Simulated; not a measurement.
The elements of this relaxed trial crystal are hidden behind letters.

```
lattice vectors (Å)
   3.1315    0.0000    0.0000
  -1.5657    2.7119    0.0000
   0.0000    0.0000   11.7599
fractional positions
X 0.3333 0.6667 0.3307
X 0.0000 0.0000 0.6159
X 0.6667 0.3333 0.9028
Z 0.0000 0.0000 0.1460
Q 0.0000 0.0000 0.0241
Q 0.3333 0.6667 0.1576
Q 0.0000 0.0000 0.4443
Q 0.6667 0.3333 0.7314
```

The calculation used an electronic-structure code, DFT PBE, scalar-relativistic, plane waves, PAW. Cutoff 420 eV, Γ-centred 12×12×4 mesh (8-atom cell), Gaussian smearing of 0.10 eV, no spin polarisation.

| Property | Result |
| --- | --- |
| Space group | P3m1 (No. 156) |
| Conventional cell | a = 3.131 Å, c = 11.760 Å |
| Volume per atom | 12.48 Å³ |
| Density | 10.15 g/cm³ |
| Formation energy | −1.77 eV/atom |
| Gap on the 12×12×4 mesh of the 8-atom cell | 0 eV (a metal) |

Energies are uncorrected and count from the elements' standard states at the same level.

**Question.** X is a d-block element of period 6, Z is a p-block element of period 2 and Q is a p-block element of period 2. Which elements are they?

**Answer.** X = Hf, Z = B, Q = O, so the formula is Hf3BO4. Density times volume gives a mean mass of 10.15 × 12.48/1.6605 = 76.3 u per atom, and this set has 76.3 u. Hf on its first site has 1 O at 2.03 Å, 3 O at 2.25 Å, 3 B at 2.83 Å and 6 Hf at 3.13 Å; B is surrounded by 1 O at 1.43 Å, 3 O at 1.81 Å and 3 Hf at 2.83 Å; O on its first site has 1 B at 1.43 Å and 3 Hf at 2.30 Å; 5 more sites not described. Other sets within the hints have nearly the same mass, so mass alone doesn't settle it; this one was computed.

Spin–orbit coupling, which can matter for Hf, is left out. An odd number of electrons in the primitive cell allows no gap without spin; a larger cell or a magnetic state could open one. The cell is a metal run without spin; a magnetic state may lie lower. Symmetry constrained the relaxation, so the result can be a saddle point.

Wall-clock times with 8 atoms in the input, where recorded: PBE single point, 9.2 s; PBE cell relaxation (2 runs), 99 s to 4.3 min each. They ran on one thread of Intel Xeon at 2.7 GHz. Launch command: `dft run input.yaml --threads 1 --pin off --max-ram 2560MiB --backend cpu --events-out ev --progress --plain --runs-dir out`. Each time covers all that its run computed. The hosts were shared with other jobs. The program was a development build.
